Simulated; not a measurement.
The elements of this relaxed trial crystal are hidden behind letters.

```
lattice vectors (Å)
  -2.9864    2.9864    5.9721
   2.9864   -2.9864    5.9721
   2.9864    2.9864   -5.9721
fractional positions
X 0.0000 0.0000 0.0000
Z 0.5000 0.5000 0.0000
Z 0.7500 0.2500 0.5000
Z 0.2500 0.7500 0.5000
Q 0.7541 0.7541 0.0000
Q 0.2459 0.2459 0.0000
Q 0.5000 0.0000 0.5000
Q 0.0000 0.5000 0.5000
```

Method: DFT PBE, scalar-relativistic, plane waves, PAW. The final run on the 8-atom cell used 420 eV, a Γ-centred 10×10×10 mesh, 0.10 eV smearing and no spin polarisation.

```
Space group                                 : I4/mmm (No. 139)
Conventional cell                           : a = 5.973 Å, c = 11.944 Å
Volume per atom                             : 26.63 Å³
Density                                     : 6.77 g/cm³
Formation energy                            : −0.51 eV/atom
Gap on the 10×10×10 mesh of the 8-atom cell : 0.02 eV by band count, less than the smearing, so the run treats it as a metal
```

Energies are uncorrected and count from the elements' standard states at the same level.

Problem. X is a p-block element of period 5, Z is a p-block element of period 6 and Q is a p-block element of period 3. Which elements are they?

Solution. X = Sn, Z = Pb, Q = S, so the formula is SnPb3S4. Density times volume gives a mean mass of 6.77 × 26.63/1.6605 = 108.6 u per atom, and this set has 108.6 u. Sn is surrounded by 6 S at 2.94–2.99 Å; Pb on a site of symmetry 4/mmm is surrounded by 6 S at 2.99–3.04 Å; around S on a site of symmetry 4mm lie 1 Sn at 2.94 Å and 5 Pb at 2.99–3.04 Å; 2 more sites not described. Other sets within the hints have nearly the same mass, so mass alone doesn't settle it; this one was computed.

Spin–orbit coupling, which can matter for Pb, is left out. A structure relaxed within its symmetry needn't be a true minimum.

Wall time of the runs with 8 atoms in the input, where recorded: PBE single point, 2.5 s; PBE cell relaxation (2 runs), 34 to 45 s each. They ran on one thread of AMD EPYC 9R45 (Zen 5). Launch command: `dft run input.yaml --threads 1 --pin off --max-ram 2560MiB --backend cpu --events-out ev --progress --plain --runs-dir out`. The times give a sense of scale, and aren't a controlled comparison. The hosts were shared, so the times are rough. The program was a development build.
